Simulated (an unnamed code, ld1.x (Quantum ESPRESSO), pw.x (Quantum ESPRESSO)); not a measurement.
## Equation-of-state test of one ultrasoft potential (lithium (Li))

Li (Z = 3), ultrasoft, made with ld1.x (Quantum ESPRESSO) 7.5 (LDA (PW92), scalar-relativistic). Core none, reference 1s2 2s0.5 2p0.5. Waves: 1s (bound): rcut 1.30, rcutus 1.54 bohr; 2s (bound): rcut 1.30, rcutus 1.54 bohr; 2p (bound): rcut 5.06, rcutus 5.46 bohr; 2p channel at 5.05 Ry: rcut 5.06, rcutus 5.46 bohr; 3d channel at 0.4 Ry: rcut 3.30, rcutus 3.92 bohr; 3d channel at 1.7 Ry: rcut 3.30, rcutus 3.92 bohr. Local part: all-electron potential smoothed inside 2.72 bohr (lloc = -1). Core correction: none. Augmentation charge: PSQ, inside the norm-conserving radii.

Crystal test: fcc Li in pw.x 7.5, no spin, 13³ k-points, Fermi–Dirac smearing 0.01 Ry, cutoffs 50/400 Ry. The lattice is a test structure that the element need not adopt, and mesh and smearing are coarse.

pw.x input:

```
&control
  calculation='scf', prefix='x', pseudo_dir='./', outdir='./tmp', tstress=.true., disk_io='none'
/
&system
  ibrav=0, nat=1, ntyp=1, ecutwfc=50, ecutrho=400, nbnd=8,
  occupations='smearing', smearing='fd', degauss=0.01
/
&electrons
  conv_thr=1e-09, mixing_beta=0.4, electron_maxstep=70
/
ATOMIC_SPECIES
Li 1.0 Li.UPF
CELL_PARAMETERS angstrom
  0.00000000 2.12028713 2.12028713
  2.12028713 0.00000000 2.12028713
  2.12028713 2.12028713 0.00000000
ATOMIC_POSITIONS crystal
Li 0.0000 0.0000 0.0000
K_POINTS automatic
13 13 13 0 0 0
```

```bash
pw.x < Li.scf.in > Li.scf.out
```

Q: How does the run end?

A: Failed (cdiaghg: S matrix not positive definite). The atomic test gives a lowest overlap eigenvalue of -0.01 in the p channel. The largest radius (5.46 bohr) exceeds half the bond length (2.83 bohr), so the spheres overlap, which is one possible source of error among others. The ghost test of this file was not conclusive. Its overlap operator is not positive definite. Atomic configuration tests: test run stopped at test 1 of 7 (negative rho). The log shows:

```
Message from routine setup:
     using ibrav=0 with symmetry is DISCOURAGED, use correct ibrav instead
     lattice parameter (alat)  =       5.6664  a.u.
     unit-cell volume          =     128.6502 (a.u.)^3
     number of electrons       =         3.00
     number of Kohn-Sham states=            8
     kinetic-energy cutoff     =      50.0000  Ry
     charge density cutoff     =     400.0000  Ry
     scf convergence threshold =      1.0E-09
     Exchange-correlation= PW
     number of k points=    84  Fermi-Dirac smearing, width (Ry)=  0.0100
     iteration #  1     ecut=    50.00 Ry     beta= 0.40
     Error in routine cdiaghg (27):
     S matrix not positive definite
```
